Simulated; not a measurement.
Method: DFT PBE, scalar-relativistic, plane waves, PAW. All cells share a 420 eV cutoff and Γ-centred k meshes spaced at most about 0.3 Å⁻¹ (about 0.25 or finer for metals, 2π included). No spin polarisation.

These are static total energies at zero pressure.

Question: Which of these relaxed structures of Te5W is the lowest in energy?
A.

```
Te W
1.0
     2.77303    1.60101    5.73306
    -2.77303    1.60101    5.73306
     0.00000   -3.20202    5.73306
Te W
5 1
Cartesian
  0.6290 1.6010 5.7331
  0.0000 0.0000 2.5522
  -1.7010 -0.2558 5.7331
  1.0720 -1.3452 5.7331
  0.0000 0.0000 14.6470
  0.0000 0.0000 8.5996
```

B.

```
Te W
1.0
     5.49649    0.00000    0.00000
    -2.74824    4.76010    0.00000
     0.00000    0.00000    6.02833
Te W
5 1
Cartesian
  0.0000 3.1734 0.0000
  2.7482 1.5867 0.0000
  0.0000 3.1734 3.0142
  2.7482 1.5867 3.0142
  0.0000 0.0000 0.0000
  0.0000 0.0000 3.0142
```

C.

```
Te W
1.0
     8.39376    0.00000    0.00000
    -4.19688    7.26921    0.00000
     0.00000    0.00000    3.26685
Te W
5 1
Direct
  0.74236 0.00000 0.50000
  0.00000 0.74236 0.50000
  0.25764 0.25764 0.50000
  0.33333 0.66667 0.00000
  0.66667 0.33333 0.00000
  0.00000 0.00000 0.00000
```

Answer: C. The next of these, B, lies 0.40 eV/atom higher. Forms: C P-62m; B P6/mmm; A R32. Counting Te atoms around W (those within 1.25 times the shortest such distance or 1.15 times the sum of covalent radii): C has W 6; B has W 8; A has W 12. B holds Te–Te bonds in all directions (shortest 3.01 Å); A holds Te–Te nets (shortest 2.98 Å) (bonds between like non-metal atoms; other contacts aren't counted). All come from invented guesses. Even the lowest of the cells shown lies +0.33 eV/atom against the elements.

Weakly bound directions are ill-defined at this level, which has no dispersion term (P-62m), and this can change margins and order among such cells. These runs have no spin–orbit coupling, which can matter for Te and W. Cells relaxed within their symmetry can be saddle points. Some structure types and database cells were kept out of the candidates from the start, so a known form may be missing.
